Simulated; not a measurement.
## Formation energy of MoSi2-type YSi2

Level of theory: DFT, PBE, scalar-relativistic, no spin polarisation; plane waves to 420 eV with PAW datasets, Γ-centred 14×14×14 mesh, 0.05 eV Gaussian smearing. The datasets are the program's generated set soft_2.

This is a trial structure; measured cells of the compound in the Crystallography Open Database are in space group P6/mmm.

Symmetry: I4/mmm, No. 139, tetragonal system. Conventional cell: a = 3.393 Å, b = 3.393 Å, c = 9.956 Å, α = 90.00°, β = 90.00°, γ = 90.00°. Y (site symmetry 4/mmm) is surrounded by 10 Si at 2.95 to 3.14 Å. Around Si (site symmetry 4mm) lie 4 Si at 2.57 Å and 1 Y at 2.95 Å. (Shells end 15 % past the nearest neighbour.)

The elements were computed in their standard states with the same datasets, cutoff and functional. Absolute energies hang on the potentials; compare differences alone.

Energy of the relaxed cell (3 atoms, smearing extrapolated to zero): -5121.255 eV. Elements, in eV/atom: Y -3848.670, Si -635.810.

Question: What is the formation energy?

Answer: [-5121.255 − (1 × -3848.670 + 2 × -635.810)] / 3 = -0.32 eV/atom, or -31 kJ per mole of atoms.

The value is for 0 K, without zero-point energy. A negative value shows stability against the elements alone, not against other compounds or structures.

The calculation's cell holds 19 valence electrons, an odd number. Without magnetic order each band takes two, so one stays part-filled and the crystal must be a metal. (Only strong correlation, outside this picture, could make a Mott insulator of it.)

Spin polarisation wasn't tried.

Run time: the PBE single point behind this (3 atoms in its input) needed 36 s on 2 threads of Arm Neoverse V2, with a peak memory of 0.76 GiB. Launch command: `dft run input.yaml --threads 2 --pin off --max-ram 2662MiB --backend cpu --events-out ev --progress --plain --runs-dir out`. The host was shared, and the program was a development build.
